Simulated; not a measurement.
Method: DFT PBE, scalar-relativistic, plane waves, PAW. Settings of the last relaxation (8-atom cell): 420 eV, 6×8×4 k points, Gaussian smearing of 0.02 eV, no spin polarisation.

Energies over the elements count from the elements' standard structures at the same level, with no fitted energy shifts. The references include grey tin.

Question: Find a candidate monoclinic semiconductor made of S, Se and Sn, with a gap near 0.8 eV, a formation energy near −0.45 eV/atom and a density near 5.1 g/cm³, in a cell of 8 atoms. Its symmetry should be Pm (No. 6).

Answer: Sn4SeS3, space group Pm (No. 6). Around Sn on its first site lie 2 S at 2.69 Å and 1 Se at 2.80 Å; Sn on its second site has 1 S at 2.66 Å, 2 Se at 2.80 Å and 2 Se at 3.32 Å; Se is surrounded by 3 Sn at 2.80 Å; around S on its first site lie 3 Sn at 2.64–2.69 Å; 4 more sites not described.

```
CELL_PARAMETERS angstrom
4.51429 0.00000 0.00000
0.00000 4.06440 0.00000
-0.00794 0.00000 11.50742
ATOMIC_POSITIONS crystal
Sn 0.64329 0.50000 0.61392
Sn 0.10557 0.00000 0.87516
Sn 0.36855 0.00000 0.37953
Sn 0.86535 0.50000 0.12527
Se 0.52721 0.50000 0.85305
S 0.48172 0.00000 0.15417
S 0.02399 0.00000 0.64664
S 0.98430 0.50000 0.35226
```

The volume per atom is 26.4 Å³, the density is 5.1 g/cm³ and the formation energy is −0.449 eV/atom. The gap on the 6×8×4 mesh of the 8-atom cell is 0.82 eV.

It was reached by relaxing an invented guess, and it needn't be the stable form of this composition. Other answers may fit too; this one was computed.

No dispersion correction is applied, so the spacing and binding between layers, chains or molecules are poorly described. Kohn–Sham gaps at this level usually fall short of measured ones. The reference forms of S and Se are held partly by dispersion forces, which this level lacks. A structure relaxed within its symmetry needn't be a true minimum.

Wall-clock times with 8 atoms in the input, where recorded: PBE single point, 11 s; PBE cell relaxation (2 runs), 3 to 9.4 min each. They ran on one thread of Arm Neoverse V2. Launch command: `dft run input.yaml --threads 1 --pin off --max-ram 2560MiB --backend cpu --events-out ev --progress --plain --runs-dir out`. This isn't a like-for-like benchmark. The hosts were shared with other jobs. The program was a development build.
